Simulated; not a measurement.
The calculation used an electronic-structure code, DFT PBE, scalar-relativistic, plane waves, PAW. All cells share a 420 eV cutoff and Γ-centred k meshes spaced at most about 0.3 Å⁻¹ (about 0.25 or finer for metals, 2π included). No spin polarisation.

These are static total energies at zero pressure.

Task: Order these relaxed structures of Nb2GaP3 by energy, lowest first, with the energy over the lowest of them.
A.

Space group P-6m2 (No. 187). a = 4.178 Å, b = 4.178 Å, c = 6.340 Å, α = 90.00°, β = 90.00°, γ = 120.00°
```
atom  site  symmetry       x       y       z
  Nb    2h       3m. 0.3333  0.6667  0.2874
  Ga    1e      -6m2  0.6667  0.3333  0.0000
   P    1f      -6m2  0.6667  0.3333  0.5000
   P    1a      -6m2  0.0000  0.0000  0.0000
   P    1b      -6m2  0.0000  0.0000  0.5000
```

B.

Space group P6/mmm (No. 191). a = 6.507 Å, b = 6.507 Å, c = 3.289 Å, α = 90.00°, β = 90.00°, γ = 120.00°
```json
{"atom": "Nb", "site": "2d", "symmetry": "-6m2", "x": "0.3333", "y": "0.6667", "z": "0.5000"}
{"atom": "Ga", "site": "1b", "symmetry": "6/mmm", "x": "0.0000", "y": "0.0000", "z": "0.5000"}
{"atom": "P", "site": "3f", "symmetry": "mmm", "x": "0.0000", "y": "0.5000", "z": "0.0000"}
```

Result: B (0 meV/atom), A (259 meV/atom). Counting P atoms around Ga and Nb (those within 1.25 times the shortest such distance or 1.15 times the sum of covalent radii; a plus sign parts nearer from farther groups; the shortest distance is added where it is long for a bond): B has Nb 6, Ga 12 from 3.6 Å; A has Nb 6+3, Ga 3. A holds P–P nets (shortest 2.41 Å); in B the shortest P–P distance is 3.25 Å. Both come from invented guesses. The lowest form computed isn't among them: it has Nb and Ga ordered on rock salt sites, space group P-3m1 (No. 164), 17.0 Å³/atom and lies 0.34 eV/atom below the best shown.

Cells relaxed within their symmetry can be saddle points. Some candidate types were left out of the draw beforehand, so a known form may be missing.
